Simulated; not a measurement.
Two free-standing sheets computed with an electronic-structure code: PtS2 (1T monolayer, relaxed with r2SCAN, a = 3.538 Å); ZnBr2 (2H monolayer, relaxed with r2SCAN, a = 3.652 Å). Levels count from the vacuum; they are Kohn-Sham or hybrid levels of free sheets, without interface dipoles, strain from stacking or quasiparticle shifts. All cells are spin-unpolarised, without nuclear motion, and some may be hypothetical.

```json
{"level": "PBE", "PtS2 valence top (eV)": "-6.36", "PtS2 conduction bottom (eV)": "-4.53", "ZnBr2 valence top (eV)": "-6.73", "ZnBr2 conduction bottom (eV)": "-4.05"}
{"level": "r2SCAN", "PtS2 valence top (eV)": "-6.66", "PtS2 conduction bottom (eV)": "-4.61", "ZnBr2 valence top (eV)": "-7.11", "ZnBr2 conduction bottom (eV)": "-3.84"}
{"level": "HSE06", "PtS2 valence top (eV)": "-7.05", "PtS2 conduction bottom (eV)": "-4.38", "ZnBr2 valence top (eV)": "-7.52", "ZnBr2 conduction bottom (eV)": "-3.67"}
{"level": "PBE0", "PtS2 valence top (eV)": "-7.41", "PtS2 conduction bottom (eV)": "-4.07", "ZnBr2 valence top (eV)": "-7.89", "ZnBr2 conduction bottom (eV)": "-3.35"}
```

Task: Work out the band offsets of the pair with HSE06.

Result: Valence offset: -7.05 − (-7.52) = 0.47 eV, with PtS2 on top. Conduction offset: |-4.38 − (-3.67)| = 0.71 eV, with PtS2 lower.

Task: Which type of alignment is that, and where do carriers collect?

Result: Type I: both edges of PtS2 lie inside the gap of ZnBr2, so electrons and holes collect in PtS2. All levels in the table give this type.

Task: What is the lattice mismatch?

Result: (3.652 − 3.538)/3.538 = +3.2 %, so a stack forms a moiré pattern or strains both layers.

Task: Do the edges of ZnBr2 straddle the water redox levels at pH 0, −4.44 and −5.67 eV?

Result: The conduction bottom, -3.67 eV, lies 0.77 eV above H⁺/H₂, and the valence top, -7.52 eV, 1.85 eV below O₂/H₂O: yes, before overpotentials and solvation.

No spin-orbit coupling is included; it can move band edges with weight on the heavy atoms by tenths of an eV.

Where an edge lies off the special points, it is a point of the mesh or the k point where a search put PBE's edge or least direct gap, reused for the other functionals, whose own edges may lie a little apart; PBE's own value is read along its path and can be a few hundredths of an eV high.

The meshes of the hybrids are coarse, so their gaps aren't converged to the digits shown.

For some runs the program warns that the potential is rough where the density is thin, which bears on the empty states there.

Wall time of the runs with 3 atoms in the input, where recorded: PBE band structure (2 runs), 4.8 to 10 s each on 2 to 4 threads; r2SCAN single point (2 runs), 9.5 to 20 s each on 2 to 4 threads; PBE relaxation, 50 s on 4 threads; r2SCAN relaxation, 58 s on 4 threads; PBE0 single point, 2.4 min on 4 threads; HSE06 single point, 2.4 min on 4 threads. They ran on Arm Neoverse N1 (where recorded). Launch command of the longest: `dft run input.yaml --threads 4 --pin off --max-ram 5529MiB --backend cpu --events-out ev --progress --plain --runs-dir out`. Each time covers all that its run computed. Some hosts were shared, so the times are rough. The program was a development build.
